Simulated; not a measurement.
The cell of TeO2 is invented: random cell by space group and Wyckoff sites (I4mm, No. 107). The dimensions are guesses.

```yaml
crystal:
  lattice:
    - [-2.05523, 2.05523, 3.05633]
    - [2.05523, -2.05523, 3.05633]
    - [2.05523, 2.05523, -3.05633]
  atoms:
    - { symbol: Te, position: [0.95559, 0.95559, 0.00000] }
    - { symbol: O, position: [0.35800, 0.85800, 0.50000] }
    - { symbol: O, position: [0.85800, 0.35800, 0.50000] }
```

Theory: DFT PBE, scalar-relativistic, plane waves, PAW. Cutoff 420 eV, Gaussian smearing, Γ-centred meshes. Cell and atoms relax first on a coarse mesh and then on a converged one. In between, the cell is made exact in the group found at 0.06 Å. The steps can't lower the symmetry of their start. No spin polarisation.

A guess keeps its type if space group and coordination stay and the shape of the cell changes little (axis ratios within about 15 %, angles within 6°); the volume may change.

Question: Will the relaxed cell still be of the starting type?

Answer: It keeps its type. The symmetry stays I4mm (No. 107). The volume per atom shrinks by 15.8 %, from 17.2 to 14.5 Å³. The shortest distance goes from 2.14 Å (Te–O) to 2.06 Å (Te–O). The ratio c/a of the conventional cell changes by a factor of 1.14. Counting neighbours within 15 % of an atom's shortest distance, the start has O 2, Te 4 and the end O 2, Te 4.

Energies over the elements count from the elements' standard structures at the same level (O₂ as a molecule), with no fitted energy shifts.

Question: At what energy does it end?

Answer: −0.719 eV/atom. It lies below the elements, which doesn't yet make it stable against other compounds or structures.

The last run used a 10×10×10 mesh for its 3-atom cell and Gaussian smearing of 0.02 eV. No dispersion correction is applied, so the spacing and binding between layers, chains or molecules are poorly described. These runs have no spin–orbit coupling, which can matter for Te. The reference form of Te is held partly by dispersion forces, which this level lacks. A structure relaxed within its symmetry needn't be a true minimum.

Wall times with 3 atoms in the input, where recorded: PBE single point, 0.79 s; PBE cell relaxation (2 runs), 6.8 to 16 s each. They ran on one thread of AMD EPYC 9R45 (Zen 5). Launch command: `dft run input.yaml --threads 1 --pin off --max-ram 2560MiB --backend cpu --events-out ev --progress --plain --runs-dir out`. Each time covers all that its run computed. The hosts were shared with other jobs. The program was a development build.
